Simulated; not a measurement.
An input for a plane-wave PAW code:

```yaml
crystal:
  lattice:
    - [3.3347622966, 0.0, 0.0]
    - [0.0, 3.3347622966, 0.0]
    - [0.0, 0.0, 3.3347622966]
  atoms:
    - { symbol: Hf, position: [0.0, 0.0, 0.0] }
    - { symbol: Pt, position: [0.5, 0.5, 0.5] }
basis:
  ecutwfc: 500
  ecutrho_ratio: 4
kpoints:
  mp_grid: { grid: [10, 10, 10] }
hamiltonian:
  xc: r2scan
scf:
  occupations: { method: gaussian, width: 0.05 }
output:
  forces: true
  stress: true
  eigenvalues: true
```

Launched as:
```sh
dft run input.yaml --threads 2 --pin off --max-ram 2662MiB --backend cpu --events-out ev --progress --plain --runs-dir out
```

The start was a prototype's sites filled with these elements; the Crystallography Open Database holds the compound in this structure.

Q: Predict the main results.

A: Pressure -3.7 GPa, gap on the mesh zero (metallic) (r²SCAN, scalar-relativistic).

The output:

```
Pseudopotentials: kind: paw
Pseudopotential: Hf, paw, valence charge 26, recommended cutoff 500 eV (meta_gga), Hf.paw
Pseudopotential: Pt, paw, valence charge 18, recommended cutoff 500 eV (meta_gga), Pt.paw
Crystal: 2 atoms, lattice volume = 37.085 Å³
Basis set: ecut = 500 eV, 925 PW (Γ), exchange–correlation on 100×100×100 points (64 copies of the dense FFT grid, shifted against one another)
Bands: 27, of which v1, the nominal top of the filled ones, is band 22 counted from 1 (21 counted from 0)
Symmetry: 48 space group operations
Space group: Pm-3m (ITA 221), of the structure as read, at distance tolerance 3.3e-5 Å
k-points: 56 of 1000
Initial density: superposition of atomic densities (neutral atoms: chi_scale 0, normalization atom), corrected by the library's trained network
Initial wavefunctions: pseudopotential atomic-orbital guess
Functional: x = r2scan, c = r2scan; τ floored in thin density (d = 2e-4 eV/Å³)
```

SCF trace (energy estimate counted from the last row):
```tsv
iteration	ΔE (eV)	density residual (eV)
1	-0.010	1.12e-1
2	2.6e-03	4.85e-3
3	4.4e-04	1.79e-3
4	-3.1e-04	1.21e-3
5	1.2e-05	3.24e-5
6	-2.0e-06	1.34e-5
7	0.000	3.42e-8
```

```
the search or the solves at the SCF's close seem to have found levels that the self-consistency loop had missed (the run counts 1). By its estimate they hold under 1e-12 electrons; where the run keeps them, the occupations were computed again with them
SCF 1 converged in 7 iterations: F = -28271.867133 eV  dr2 = 3.42e-8
SCF converged after 7 iterations
Free energy (F): -28271.867133 eV
E sigma→0 (E₀):  -28271.866486 eV
Entropy (-TS):   -0.001294 eV (-0.647 meV/atom)
Fermi energy:    21.962088 eV
--- Per-component energies (eV) ---
  E_band       = -127.760097
  E_kinetic    = 1060.137103
  E_local      = -6476.226968  (includes V_loc(G=0)·N_el)
  E_nonlocal   = -1048.260959
  E_hartree    = 2904.238030
  E_xc         = -534.135940
  E_vxc        = -632.505299  (∫ρ·V_xc dr)
  E_paw        = -16431.334240  (= ΣΔE_a)
  E_vpaw       = 1124.031030  (= ΣTr[D̂ρ^β])
  E_aug_tail   = 0.000146  (compensation charges beyond the density's cutoff)
  E_vtau       = 36.584477  (kinetic-family band-sum trace: ∫τ·v_τ [+ j·A + Jᵃ·Aᵃ] dr)
  E_ewald      = -7746.373039
  E_core_change = 0.090027  (= ΣΔE_core)
  E_smearing   = -0.001294  (= −TS)
--- Forces (eV/Å), atoms counted from 1 ---
  atom   1  Hf     0.00000000     0.00000000     0.00000000
  atom   2  Pt     0.00000000     0.00000000     0.00000000
--- Stress (GPa, compression-positive) ---
       -3.651372       0.000000       0.000000
        0.000000      -3.651372       0.000000
        0.000000       0.000000      -3.651372
  P = ⅓ Tr σ = -3.6514 GPa (-36.514 kbar)
```

Cost: 5.1 s on 2 threads of Arm Neoverse V1 (shared host), peak memory 0.43 GiB.

Total energies depend on the potentials used, so only differences within one code and one set of settings carry meaning.

No spin–orbit coupling, a notable omission for heavy elements.
